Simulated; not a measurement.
# Cs, simple cubic: geometry optimisation

Theory: DFT, r2SCAN, plane waves (500 eV) with PAW, scalar-relativistic. The PAW files were generated under PBE, with cores re-solved for the functional.

k-point mesh 7×7×7, Fermi-Dirac smearing 0.1 eV, no spin polarisation. Cell and atoms relax.

Starting structure:

```yaml
crystal:
  lattice:
    - [4.9225963477, 0.0, 0.0]
    - [0.0, 4.9225963477, 0.0]
    - [0.0, 0.0, 4.9225963477]
  atoms:
    - { symbol: Cs, position: [0.0, 0.0, 0.0] }
hamiltonian:
  xc: r2scan
  pseudopotentials:
    kind: paw
    paw:
      Cs: "pseudopotentials/Cs.paw"
basis:
  ecutwfc: 500
  fft_grid_basis: typed
kpoints:
  mp_grid: { grid: [7, 7, 7], shift: [0, 0, 0] }
magnetization:
  spin_polarized: false
scf:
  occupations: { method: fermi_dirac, width: 0.1 }
relax:
  max_steps: 60
  f_tol: 0.01
  cell: {}
```

Problem. What cell does the relaxation end in?

Solution. Pm-3m with a = 5.026 Å; 126.93 Å³ per atom against 119.28 at the start (6.4 %).

Problem. How much energy does the relaxation gain?

Solution. 2.7 meV per atom.

Path of the relaxation (the plane waves are chosen anew near the end, which can shift the energy a little):

```
step  E − E(final) (meV/atom)  V (Å³/atom)  P (GPa)  max force (eV/Å)
   0                     2.67      119.284     0.11             0.000
   1                     2.31      119.827     0.10             0.000
   2                     0.01      126.926     0.01             0.000
   3                     0.00      126.926     0.01             0.000
```

Cost: the r2SCAN relaxation behind this took 24 s of wall time on one thread of Intel Xeon Platinum 8259CL (Skylake/Cascade Lake). Command: `dft run input.yaml --threads 1 --pin off --max-ram 3584MiB --backend cpu --events-out ev --progress --plain --runs-dir out`. The host was shared, so the time is rough. The program was a development build.
